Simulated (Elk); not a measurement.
Fractional nuclear charges stand for the mean of neighbouring elements (the virtual-crystal approximation); no such atom exists.

Elk 11.2.3 (with local patches), all-electron APW+lo, PBE, scalar-relativistic bands, R·Kmax = 7.5, lmax = 8, energies extrapolated to zero smearing, Fermi–Dirac smearing of 0.054 eV, spheres of 2.60 bohr, meshes bcc 16×16×16, fcc 15×15×15, hcp 14×14×8; all structures at 20.66 Å³/atom, hcp at c/a = 1.62. For eight real non-magnetic metals such differences agreed with a second LAPW code within 2 meV/atom on the same meshes, but the meshes themselves leave up to 10 meV/atom. N(EF) comes from the interpolated density of states. The volume was set, not relaxed.

```tsv
structure	E − E(bcc, no spin) (meV/atom)	N(EF), interpolated DOS (states/eV/atom)
bcc	0.0	2.87
fcc	-96.2	1.84
hcp	-168.5	1.26
```

Question: Which nuclear charge gives this table?

Answer: Z = 21.69, between Sc and Ti. This is the case that was computed; others weren't tested.

Timing: 3 timed runs behind this took 10 to 25 s of wall time each, on one thread of Arm Neoverse V1. Launch command: `OMP_NUM_THREADS=1 elk`. The hosts were shared with other jobs, which can slow a run.
